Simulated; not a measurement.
The cell is a free-standing honeycomb monolayer of ZnO; cell and atoms were relaxed with r2SCAN. In-plane lattice: a = 3.241 Å, b = 3.241 Å, γ = 120.0°; thickness between the outer nuclei 0.00 Å. Zn has 3 O at 1.87 Å; O has 3 Zn at 1.87 Å.

3 runs of the program on this cell differ in the functional (and in the settings that go with it). Levels are in eV from each run's valence top; v1 is the last filled band, c1 the first empty one.

Run A, mean stress +0.5 N/m (compression positive):
```tsv
point	v4	v3	v2	v1	c1	c2
Γ	-5.96	-2.82	0.00	0.00	4.04	6.17
M	-5.76	-4.31	-2.04	-1.12	8.51	8.75
K	-5.31	-4.03	-4.01	-0.93	9.25	10.20
```

Run B, mean stress +0.5 N/m (compression positive):
```tsv
point	v4	v3	v2	v1	c1	c2
Γ	-5.93	-2.79	0.00	0.00	3.31	5.54
M	-5.73	-4.28	-2.03	-1.11	7.76	8.00
K	-5.28	-4.00	-3.98	-0.91	8.50	9.43
```

Run C, mean stress -2.2 N/m (compression positive):
```tsv
point	v4	v3	v2	v1	c1	c2
Γ	-4.89	-2.74	0.00	0.00	1.66	4.65
M	-4.74	-3.87	-1.98	-0.99	6.12	6.17
K	-4.21	-4.00	-3.80	-0.79	6.78	7.37
```

Task: Match the runs to LDA, HSE06, PBE0.

Result: A is PBE0, B is HSE06, C is LDA. In order of the gap: LDA 1.66, HSE06 3.31, PBE0 4.04 eV.

The calculation is spin-unpolarised, and the structure need not be a phase that has been made.

The stress of a hybrid is loosely converged in these runs.

The meshes of the hybrids are coarse, so their gaps aren't converged to the digits shown.

Cost: 6 timed runs behind this (inputs of 2 atoms) took 2.8 to 24 s of wall time each (median 5.5 s), on 2 threads of AMD EPYC 7R13 (Zen 3), plus one NVIDIA H100 GPU for 4 of the runs. Among them: LDA single point, 2.8 s on 2 threads; PBE0 single point, 24 s on one NVIDIA H100 GPU, with 2 threads. Each time covers all that its run computed. The hosts were shared, and the program was a development build.
